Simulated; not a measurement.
## Is this Mg₂Cd₃Te₅ stable against decomposition?

Theory: DFT PBE, scalar-relativistic, plane waves, PAW. All cells share a 420 eV cutoff and Γ-centred k meshes spaced at most about 0.3 Å⁻¹ (2π included). No spin polarisation.

Formation energies are uncorrected and refer to the elements' standard structures at the same level.

All energies are static (0 K, no zero-point motion). These runs have no spin–orbit coupling, which can matter for Te. The reference form of Te is held partly by dispersion forces, which this level lacks.

The competitors are the elements and 14 reference phases of this chemical system (from databases or known types, among them CdTe, Mg15Cd, Mg2Cd, Mg3Cd, Mg5Cd, Mg5Te, Mg7Cd, MgCd), relaxed at the same level; other known phases may be missing.

The candidate was reached from: Mg and Cd ordered on zinc blende sites.

```
CELL_PARAMETERS angstrom
2.32712 1.34356 18.93879
-2.32712 1.34356 18.93879
0.00000 -2.68712 18.93879
ATOMIC_POSITIONS crystal
Mg 0.00013 0.00013 0.00013
Mg 0.20055 0.20055 0.20055
Cd 0.39947 0.39947 0.39947
Cd 0.80032 0.80032 0.80032
Cd 0.59982 0.59982 0.59982
Te 0.34899 0.34899 0.34899
Te 0.74997 0.74997 0.74997
Te 0.15088 0.15088 0.15088
Te 0.54940 0.54940 0.54940
Te 0.95047 0.95047 0.95047
```

The lowest competing mixture at this composition:

```tsv
phase	space group	source	share of atoms	ΔE_f (eV/atom)
CdTe	F-43m (No. 216)	COD	0.6000	-0.464
MgTe	P6_3mc (No. 186)	Materials Project	0.4000	-0.883
```

**Question.** What are the hull's energy here, the candidate's formation energy and its margin?

**Answer.** The hull lies at -0.632 eV/atom, the weighted sum of the last column. The candidate has -0.628 eV/atom, which is level with it within the noise. The candidate matches no cell in the subsets of the Crystallography Open Database and the Materials Project at hand.
